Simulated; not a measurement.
Crystal: TiAs.

```
CELL_PARAMETERS angstrom
1.82687 -2.42817 0.00000
1.82687 2.42817 0.00000
0.00000 0.00000 3.54223
ATOMIC_POSITIONS crystal
Ti 0.00534 0.00093 0.01768
As 0.48662 0.49587 0.49378
```

The cell was built by a generator and needn't be a form met in nature.

The cell isn't the ideal one: atoms moved at random, drawn with an rms of 0.05 Å.

Below is the output of the program for this cell. Logs are shortened: lines on timing, memory, paths and dates and some standing lists are left out, and cuts for length are marked.

```text
Warning: RAYON_NUM_THREADS=1 ignored (pool sized by the plan → 1); use --threads N
Ti: projections on atomic orbitals take those of the free atom 1s2 2s2 2p6 3s2 3p6 3d2 4s2, of charge +0.00 (hamiltonian.pseudopotentials.projection_atoms)
As: projections on atomic orbitals take those of the free atom 1s2 2s2 2p6 3s2 3p6 3d10 4s2 4p3, of charge +0.00 (hamiltonian.pseudopotentials.projection_atoms)
LAPW: plane waves up to 8.920 Å⁻¹, error target 1.0e-3 eV per atom; small_component_spin mean_spin; Ti in spheres of 1.221 Å, 18 of its electrons in bands, Dirac shells []; As in spheres of 1.233 Å, 23 of its electrons in bands, Dirac shells [] (how accurate: hamiltonian.pseudopotentials.lapw.basis_error, Limitations)
Engine: dft, aarch64-unknown-linux-gnu
Pseudopotentials: kind: all_electron
Pseudopotential: Ti, LAPW, valence charge 18, lapw/all_electron/scalar/gaussian/Ti, Koelling and Harmon's equation, gaussian nucleus
Pseudopotential: As, LAPW, valence charge 23, lapw/all_electron/scalar/gaussian/As, Koelling and Harmon's equation, gaussian nucleus
Functional definition: PBE
  parameter kappa = 0.804
  parameter beta = 0.06672455060314922
  exchange = pbe_x(kappa = kappa, mu = beta*pi^2/3)
  correlation = pbe_c(beta = beta)
Crystal: 2 atoms, lattice volume = 31.426 Å³
Basis set: ecut = 303.1163146227203 eV, 385 PW (Γ), exchange–correlation at level 2
Bands: 25, of which v1, the nominal top of the filled ones, is band 21 counted from 1 (20 counted from 0)
Symmetry: 1 space group operations
Space group: P1 (ITA 1), of the structure as read, at distance tolerance 3.2e-5 Å
k-points: 325 of 648 (time reversal used)
Non-local potential: Ti, projectors of the file, none
Non-local potential: As, projectors of the file, none
Initial density: superposition of atomic densities (chi_scale 0.1, normalization cell, long waves kept (reshape's long-wave potential 0.00 eV rms))
Initial wavefunctions: plane waves of lowest kinetic energy (no species holds an atomic orbital)
Functional: x = pbe(κ = 0.804, μ = 0.2195149727645171), c = pbe(β = 0.06672455060314922)
iter 1 solved again at ethr=4.44e-4 eV; its pass at ethr=1.00e-1 eV (dr2=1.82e-1 eV) is discarded
SCF iter   1: F=—  HF=-84758.513350 eV  |F-HF|=—  |Δ(HF+E_count)|=         —  Δρ=2.51e-2  dr2=1.83e-1  ethr=4.44e-4  ⟨swp⟩=2.6  Hψ=51156  notcnv=0
preconditioner: auto → Kerker (q_TF=auto, 2.852 Å⁻¹)  [metal: Δε(μ)=0.010 eV  Ē_g=7.295 eV  σ=0.050 eV  W_gap=0.05  n_scr=16 (ndim 8)  ℏωp=19.9 eV  f_vac=0.000  D(μ)=1.37/eV (n_scr^D=16)]
[... 11 lines left out ...]
SCF converged after 9 iterations
Free energy (F): -84758.394178 eV
Harris-Foulkes:  -84758.394178 eV  (|F-HF|=4.55e-8)
Internal energy: -84758.381287 eV  (E = F + TS)
E sigma→0 (E₀):  -84758.387733 eV
Entropy (-TS):   -0.012890 eV (-6.445 meV/atom)
Fermi energy:    16.481667 eV
--- Per-component energies (eV) ---
  E_band       = -3823.397448
  E_kinetic    = 86359.077745
  E_xc         = -3433.257407
  E_electrostatic = -167684.201626  (all electrons and nuclei)
  E_smearing   = -0.012890  (= −TS)
  E_closure    = 0.000000  (closes the sum)
  E_atoms      = -84745.879964  (free atoms, spherical and without spin; not in F)
  Σ components = -84758.394178   (vs F -84758.394178, Δ=0.00e0)
  Basis errors (estimates in eV, not in F): energy 3.2e-4 per atom: plane waves 2.8e-4 (1.5e-4 summed), levels above the bands 9.7e-40, relativity 2.1e-8, radial functions 4.3e-5, core shells 2.5e-7; eigenvalues (radial functions only) 1.2e-6; not estimated: angular momenta, meshes, grids; target (lapw.basis_error) 1.0e-3; muffin-tin radii Ti 1.221 Å, As 1.233 Å
--- Forces (eV/Å), atoms counted from 1 ---
  atom   1  Ti    -0.44915317    -0.05225083    -0.85926370
  atom   2  As     0.44916333     0.05224957     0.85927474
  max |Σ_I F_I| component: 1.10e-5 eV/Å
--- Stress (GPa, compression-positive) ---
        7.854393       0.053733       0.821059
        0.053733       7.253216      -0.092013
        0.821059      -0.092013       7.042667
  P = ⅓ Tr σ = 7.3834 GPa (73.834 kbar)
--- Band table (eV; the first three rows and the last of 325) ---
  k-point 0: bands = ["-422.2286", "-422.1896", "-422.1703", "-169.1648", "-112.6134", "-112.5035", "-112.4991", "-40.6919", "-19.6452", "-19.6294", "-19.5980", "-19.5527", "-19.5332", "-17.0790", "-16.9111", "-16.7219", "2.2960", "14.0106", "14.7650", "15.3824", "17.0797", "17.6071", "17.9564", "18.2361", "18.9595"]
  k-point 1: bands = ["-422.2286", "-422.1896", "-422.1703", "-169.1648", "-112.6134", "-112.5035", "-112.4991", "-40.6912", "-19.6455", "-19.6293", "-19.5982", "-19.5558", "-19.5327", "-17.0901", "-16.9060", "-16.7214", "2.4476", "12.7115", "15.4320", "15.6528", "16.2052", "17.6363", "18.0253", "19.0843", "19.2266"]
  k-point 2: bands = ["-422.2286", "-422.1896", "-422.1703", "-169.1648", "-112.6134", "-112.5035", "-112.4991", "-40.6896", "-19.6463", "-19.6292", "-19.5987", "-19.5631", "-19.5314", "-17.1165", "-16.8938", "-16.7200", "2.8576", "11.0360", "15.2898", "15.5729", "16.4942", "17.6834", "17.7494", "19.7151", "20.6932"]
  k-point 324: bands = ["-422.2286", "-422.1896", "-422.1703", "-169.1648", "-112.6136", "-112.5035", "-112.4991", "-40.6619", "-19.6526", "-19.6063", "-19.6056", "-19.5684", "-19.5286", "-17.0876", "-17.0340", "-16.8130", "4.8002", "10.0280", "13.1748", "14.5659", "16.8789", "17.3197", "18.8798", "19.7184", "20.4970"]
--- Löwdin populations: 2 sites ---
  site symbol       q [e]
     0     Ti     21.5915
     1     As     33.2729
  spilling = 0.002467 (of n_electrons = 55.000000)
```

**Question.** What input gives this log?

**Answer.** Single point with PBE, no spin polarisation. The files as run (others can give the same):

input.yaml
```yaml
crystal:
  lattice:
    - [1.82687, -2.42817, 0.0]
    - [1.82687, 2.42817, 0.0]
    - [0.0, 0.0, 3.54223]
  atoms:
    - { symbol: Ti, position: [0.00534, 0.000927, 0.017678] }
    - { symbol: As, position: [0.48662, 0.495865, 0.493775] }
kpoints:
  mp_grid: { grid: [9, 9, 8] }
scf:
  occupations: { method: fermi_dirac, width: 0.05 }
hamiltonian:
  xc: pbe
  pseudopotentials: { kind: all_electron, lapw: { basis_error: 0.001 } }
output:
  forces: true
  stress: true
  eigenvalues: true
  populations: true
```

Potentials or basis: all-electron LAPW, scalar-relativistic.
The run is started by
```sh
$ dft run input.yaml --threads 1 --pin off --max-ram 3072MiB --backend cpu --events-out ev --progress --plain --runs-dir out
```

The PBE single point behind this (2 atoms in its input) took 1.9 min on one thread of Arm Neoverse V2, with a peak memory of 0.75 GiB. The host was shared with other jobs. The program was a development build.
